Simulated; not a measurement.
Method: DFT PBE, scalar-relativistic, plane waves, PAW. Settings: cutoff 420 eV, Γ-centred meshes spaced at most about 0.3 Å⁻¹, and about 0.25 Å⁻¹ or finer for metals (2π included), Gaussian smearing. No spin polarisation.

Each guess is relaxed in cell and atoms at zero pressure, on a coarse mesh first where it starts far from rest and then on a converged one. The steps can't lower the symmetry of the start, but it can rise. Energies are static (0 K, no zero-point motion).

Two unrelaxed guesses for In₃S₂:

A.

```
In S
1.0
     5.32822    0.00000    0.00000
     0.00000    5.32822    0.00000
     0.00000    0.00000    5.37022
In S
3 2
Direct
  0.00000 0.50000 0.50000
  0.50000 0.00000 0.50000
  0.00000 0.00000 0.50000
  0.00000 0.50000 0.00000
  0.50000 0.00000 0.00000
```

B.

```
In S
1.0
     5.91857    0.00000    0.00000
    -2.95928    5.12563    0.00000
     0.00000    0.00000    8.41535
In S
6 4
Direct
  0.33333 0.66667 0.75333
  0.33333 0.66667 0.24667
  0.66667 0.33333 0.24667
  0.66667 0.33333 0.75333
  0.00000 0.00000 0.69729
  0.00000 0.00000 0.30271
  0.00000 0.00000 0.50000
  0.33333 0.66667 0.00000
  0.66667 0.33333 0.00000
  0.00000 0.00000 0.00000
```

Problem. Where do they end, and which end is lower?

Solution. A ends lower, by 30 meV/atom. A: P4/mmm at 30.5 Å³/atom → P4/mmm at 38.7 Å³/atom; B: P6/mmm at 25.5 Å³/atom → P6/mmm at 27.6 Å³/atom. Counting S atoms around In (those within 1.25 times the shortest such distance or 1.15 times the sum of covalent radii; a plus sign parts nearer from farther groups; the shortest distance is added where it is long for a bond; a slash parts the counts of unlike sites), the end of A has In 2/8 from 4.0 Å and the end of B has In 1/1+1. End of A. Conventional cell: a = 6.254 Å, c = 4.942 Å. In on a site of symmetry mmm is surrounded by 2 S at 2.47 Å and 2 In at 3.13 Å; In on a site of symmetry 4/mmm is surrounded by 4 In at 3.13 Å; S has 2 In at 2.47 Å. End of B. Conventional cell: a = 5.476 Å, c = 10.624 Å. Around In on a site of symmetry 3m lie 1 S at 2.59 Å and 6 In at 3.16–3.17 Å; In on a site of symmetry 6mm has 1 S at 2.51 Å, 1 S at 2.80 Å and 6 In at 3.17 Å; S on a site of symmetry 6/mmm has 2 In at 2.51 Å; 2 more sites not described.

Ends held by symmetry can be saddle points. Neither end is the lowest form computed: that has space group P4/mmm (No. 123) and lies 119 meV/atom below the better end. Even the lowest of the cells shown lies +0.17 eV/atom against the elements. For metals, differences of a few meV/atom aren't resolved. In P4/mmm an odd number of electrons in the primitive cell allows no gap without spin; a larger cell or a magnetic state could open one. Some types were kept out of the candidates beforehand, so the set may lack a known form.
